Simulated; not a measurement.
**Screening candidate structures of SiB6**

Method: DFT PBE, scalar-relativistic, plane waves, PAW. The screen uses 420 eV, coarse Γ-centred meshes (up to 0.6 Å⁻¹ on the start cell), Gaussian smearing of 0.2 eV, tolerances of 0.08 eV/Å and 0.8 GPa and 16 steps at most, with the symmetry of each start kept. No spin polarisation. Energies are free energies per atom, good to about 0.1 eV/atom between metallic cells, end volumes are rough, and groups of ends are read at 0.1 Å.

The candidates are structure types from databases with the species swapped and random cells on Wyckoff sites, with guessed sizes.

```csv
#,made from,sites,V start (Å³/atom)
1,random sites (F-43m),"Si 4a; B 16e, 4d, 4b",9.4
2,random sites (Pm-3m),Si 1a; B 6f,10.0
3,random sites (P-4m2),"Si 1d; B 4i, 2g",9.9
4,random sites (P6/mmm),Si 1a; B 6i,10.2
5,random sites (P6/mmm),Si 1a; B 6l,8.4
6,random sites (P6/mmm),"Si 1a; B 4h, 2c",10.3
7,random sites (C2/m),"Si 2a; B 4g, 8j",9.8
8,random sites (Cmmm),"Si 2a; B 8m, 4i",10.1
9,random sites (P4/m),"Si 1d; B 4k, 2h",10.3
10,random sites (Pm-3m),Si 1b; B 6f,10.2
11,random sites (I4/mmm),"Si 2b; B 8g, 4c",8.5
12,random sites (Amm2),"Si 2a; B 8f, 4d",9.5
13,random sites (Fm-3m),Si 4a; B 24e,10.3
14,random sites (P-6m2),Si 1e; B 6n,8.6
15,random sites (P-3m1),Si 1b; B 6i,8.4
16,random sites (Immm),"Si 2b; B 4j, 4g, 2d, 2a",9.7
17,random sites (Pm-3m),Si 1b; B 6e,10.5
18,random sites (I4mm),"Si 2a; B 8c, 4b",9.7
19,random sites (P-62m),"Si 1b; B 3f, 2d, 1a",9.6
20,random sites (Immm),"Si 2c; B 2d, 4j, 4i, 2b",10.0
21,ReCl6 cell (R-3),Si 3a; B 18f,8.3
22,random sites (R3m),"Si 3a; B 9b, 9b",10.2
23,random sites (F-43m),"Si 4c; B 4d, 16e, 4a",8.8
24,TcF6 cell (I4/mmm),"Si 2a; B 8i, 4e",11.7
25,Zn6Mo cell (Fm-3m),Si 4a; B 24d,9.2
26,random sites (P6/mmm),Si 1a; B 6m,9.1
27,RuF6 cell (Im-3m),Si 2a; B 12e,11.7
28,random sites (Amm2),"Si 2b; B 8f, 2a, 2a",9.6
29,random sites (P6/mmm),"Si 1a; B 3f, 2e, 1b",9.1
30,random sites (C2/m),"Si 2d; B 8j, 2c, 2a",9.2
31,random sites (P-62m),Si 1a; B 6k,9.1
32,random sites (P4mm),"Si 1b; B 2c, 4d",8.5
33,Ti6O cell (P-31m),Si 1a; B 6k,10.0
```

Task: Rank the ends, and say which starts fall together.

Result: The lowest end has space group Pm-3m (No. 221) and 10.1 Å³/atom; candidates 2 and 17 both fall into it. The lowest start before relaxing, candidate 17, is one of them. 1 other end lies within 0.1 eV/atom of it, so the top isn't resolved yet.

```csv
#,E start (eV/atom),E end (eV/atom),end group,V end (Å³/atom),finished,same end as
2,1.24,0.00,Pm-3m,10.1,yes,-
17,0.03,0.00,Pm-3m,10.1,yes,2
28,1.01,0.02,Cmmm,8.1,yes,-
33,2.19,0.14,P6/mmm,8.2,stopped early,-
8,1.10,0.14,Cmmm,8.7,yes,-
26,1.60,0.15,P6/mmm,8.5,yes,-
31,4.64,0.17,P6/mmm,9.6,yes,26
22,1.23,0.17,R3m,9.8,stopped early,-
12,1.15,0.19,Amm2,11.1,yes,-
30,1.45,0.20,C2/m,7.9,stopped early,-
32,2.36,0.23,P4mm,9.1,stopped early,-
13,0.82,0.26,Fm-3m,10.4,yes,-
21,3.71,0.27,Fm-3m,10.4,yes,13
18,0.84,0.28,I4mm,9.5,yes,-
4,0.58,0.31,P6/mmm,7.6,yes,-
15,0.62,0.32,P6/mmm,7.8,yes,4
14,1.44,0.32,P6/mmm,7.8,yes,4
20,1.49,0.36,Immm,7.7,yes,-
3,1.96,0.40,P4/mmm,8.8,yes,-
19,1.09,0.50,P6/mmm,9.1,stopped early,-
16,3.15,0.55,Immm,13.0,yes,-
11,5.42,0.56,I4/mmm,11.5,yes,-
9,4.43,0.62,P4/mmm,13.1,yes,-
5,7.33,0.67,P6/mmm,11.0,yes,-
23,0.99,0.73,F-43m,9.0,yes,-
25,1.02,0.81,Fm-3m,7.3,yes,-
7,4.55,0.82,C2/m,10.3,stopped early,-
6,0.94,0.87,P6/mmm,9.1,yes,-
29,2.67,1.20,P6/mmm,14.0,yes,-
1,3.77,1.29,F-43m,11.8,yes,-
27,3.37,1.33,Im-3m,12.5,yes,-
24,3.44,1.33,Im-3m,12.5,yes,27
10,8.72,1.64,Pm-3m,23.5,yes,-
```

Energies count from the lowest end; groups are read at 0.1 Å. Cells stopped early, at the step cap or the time limit, are upper bounds. Ends are matched loosely, so a merged end can be a slightly distorted copy, and ends listed apart can be strained forms of one structure.

The runs shown took about 14 CPU minutes on Intel(R) Xeon(R) Processor @ 2.70GHz, a shared host. Some candidate types were left out of the draw beforehand, so a known form may be missing.
